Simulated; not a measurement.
Consider a crystal of CaGe₆O₁₂ in space group I-43m (No. 217), with Ca on 2a; Ge on 12d; O on 24g. The guess for CaGe₆O₁₂ was made by a generator: 4-connected net, bridging atoms on its edges, bridges bent, guests in its cages (guest Ca).

These are results of an electronic-structure code, DFT PBE, scalar-relativistic, plane waves, PAW, not measurements. Cutoff 420 eV, Γ-centred mesh, Gaussian smearing, no spin polarisation.

Formation energies are uncorrected and refer to the elements' standard structures at the same level (O₂ as a molecule).

Problem. Give the relaxed lattice parameters and positions.

Solution.

Space group I-43m (No. 217). a = 8.959 Å, b = 8.959 Å, c = 8.959 Å, α = 90.00°, β = 90.00°, γ = 90.00°
```csv
atom,site,symmetry,x,y,z
Ca,2a,-43m,0.0000,0.0000,0.0000
Ge,12d,-4..,0.0000,0.5000,0.2500
O,24g,..m,0.1383,0.4090,0.1383
```

Ca is surrounded by 12 O at 4.06 Å and 12 O at 4.66 Å (long contacts); around Ge lie 4 O at 1.79 Å; O is surrounded by 2 Ge at 1.79 Å, 6 O at 2.90–2.97 Å, 3 O at 3.43–3.50 Å, 4 Ge at 3.75–3.78 Å, 1 Ca at 4.06 Å, 4 O at 4.52 Å, 2 Ge at 4.62 Å and 1 Ca at 4.66 Å. Another local minimum with the same sites may exist.

Problem. And its energy and gap?

Solution. The energy over the elements is −1.44 eV/atom and the gap on the 6×6×6 mesh of the 19-atom cell is 0 eV (the bands overlap slightly). Whether it is stable depends on the other phases of the system, which aren't compared here.

The last run used Gaussian smearing of 0.10 eV. The zero gap may come from the functional, which often closes small gaps, or the cell may be a true semimetal. A structure relaxed within its symmetry needn't be a true minimum.

Wall time of the runs with 19 atoms in the input, where recorded: PBE single point, 39 s; PBE cell relaxation (2 runs), 8.1 to 11 min each. They ran on one thread of Arm Neoverse V1. Launch command: `dft run input.yaml --threads 1 --pin off --max-ram 2560MiB --backend cpu --events-out ev --progress --plain --runs-dir out`. Each time covers all that its run computed. The hosts were shared, so the times are rough. The program was a development build.
